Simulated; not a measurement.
The calculation used an electronic-structure code, DFT PBE, scalar-relativistic, plane waves, PAW. Settings: cutoff 420 eV, Γ-centred meshes spaced at most about 0.3 Å⁻¹, and about 0.25 Å⁻¹ or finer for metals (2π included), Gaussian smearing. No spin polarisation.

These are static total energies at zero pressure.

Two relaxed structures of Cd₂Se₃S:

A.

```cif
data_structure
_symmetry_space_group_name_H-M 'P-4m2'
_symmetry_Int_Tables_number 115
_cell_length_a 3.7776
_cell_length_b 3.7776
_cell_length_c 11.6406
_cell_angle_alpha 90.000
_cell_angle_beta 90.000
_cell_angle_gamma 90.000
_cell_volume 166.11
loop_
_atom_site_label
_atom_site_type_symbol
_atom_site_symmetry_multiplicity
_atom_site_Wyckoff_symbol
_atom_site_fract_x
_atom_site_fract_y
_atom_site_fract_z
_atom_site_occupancy
Cd1 Cd 2 g 0.00000 0.50000 0.59533 1
Se1 Se 1 b 0.50000 0.50000 0.00000 1
Se2 Se 2 g 0.00000 0.50000 0.35149 1
S1 S 1 a 0.00000 0.00000 0.00000 1
```

B.

```cif
data_structure
_symmetry_space_group_name_H-M 'P6/mmm'
_symmetry_Int_Tables_number 191
_cell_length_a 5.3307
_cell_length_b 5.3307
_cell_length_c 5.6965
_cell_angle_alpha 90.000
_cell_angle_beta 90.000
_cell_angle_gamma 120.000
_cell_volume 140.18
loop_
_atom_site_label
_atom_site_type_symbol
_atom_site_symmetry_multiplicity
_atom_site_Wyckoff_symbol
_atom_site_fract_x
_atom_site_fract_y
_atom_site_fract_z
_atom_site_occupancy
Cd1 Cd 2 c 0.33333 0.66667 0.00000 1
Se1 Se 3 g 0.50000 0.00000 0.50000 1
S1 S 1 a 0.00000 0.00000 0.00000 1
```

Question: Which is lower in energy, and by how much?

Answer: A is lower, by 271 meV/atom. A has space group P-4m2 (No. 115), 27.7 Å³/atom and no gap on its mesh; B has space group P6/mmm (No. 191), 23.4 Å³/atom and no gap. Counting S or Se atoms around Cd (for each partner element, those within 1.25 times its shortest distance or 1.15 times the sum of covalent radii, where it is the nearest in units of that sum or under 1.3; the shortest distance is added where it exceeds 1.18 times the sum of covalent radii), A has Cd 5 and B has Cd 9 from 3.1 Å. In A, Cd is surrounded by 5 Se at 2.74–2.84 Å; Se on a site of symmetry -4m2 is surrounded by 4 S at 2.67 Å; around S lie 4 Se at 2.67 Å; 1 more site not described. In B, Cd has 3 Cd at 3.08 Å, 3 S at 3.08 Å and 6 Se at 3.24 Å; Se has 4 Se at 2.67 Å and 4 Cd at 3.24 Å; around S lie 6 Cd at 3.08 Å. Both come from invented guesses.

No dispersion correction is applied, so the spacing and binding between layers, chains or molecules are poorly described (P-4m2), and this can change margins and order among such cells. Cells relaxed within their symmetry can be saddle points.
